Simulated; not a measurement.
**What DFT gives for RuF$_{3}$**

```
CELL_PARAMETERS angstrom
2.23421 -1.59836 -4.04080
0.00000 2.74708 -4.04081
3.10873 1.59836 4.04080
ATOMIC_POSITIONS crystal
F 0.91700 0.58300 0.75000
F 0.25000 0.91700 0.75000
F 0.58300 0.25000 0.75000
F 0.08300 0.41700 0.25000
F 0.75000 0.08300 0.25000
F 0.41700 0.75000 0.25000
Ru 0.00000 0.00000 0.00000
Ru 0.50000 0.50000 0.50000
```

Method: r2SCAN, no spin polarisation; PAW, plane waves to 500 eV, 8×8×8 Γ-centred mesh, fermi-dirac occupations (width 0.1 eV), atoms fixed.

- Electronic structure: It is a metal, with about 8.2 states/eV a cell as the mean within 0.25 eV of the Fermi level, mostly Ru d (77 %) and F p (21 %).
- Charges: Bader charges in e: Ru +1.82, F -0.61. In the mean Ru gives up most and F takes most.
- Stress: The pressure is 1.1 GPa (compression positive), so with the atoms held at these fractions the cell would first expand.
- Formation energy: -1.80 eV an atom against the elements' usual phases (free molecules for gases, crystals otherwise, with no correction for O₂ or N₂), so it is bound against them; other compounds may still compete. Relaxing would lower it.

Origin: a known structure type with other elements, at an estimated volume, so it need not be a known compound. Caveats: many states at the Fermi level without spin polarisation, so a magnetic state may lie lower; the Fermi level lies in a narrow band between gaps, which spin or distortion may split; correlation that this level lacks may open a gap in such a compound.

Timing: the run behind this (8 atoms in its input) took 1.9 min of wall time on one thread (processor not recorded). The program was a development build.
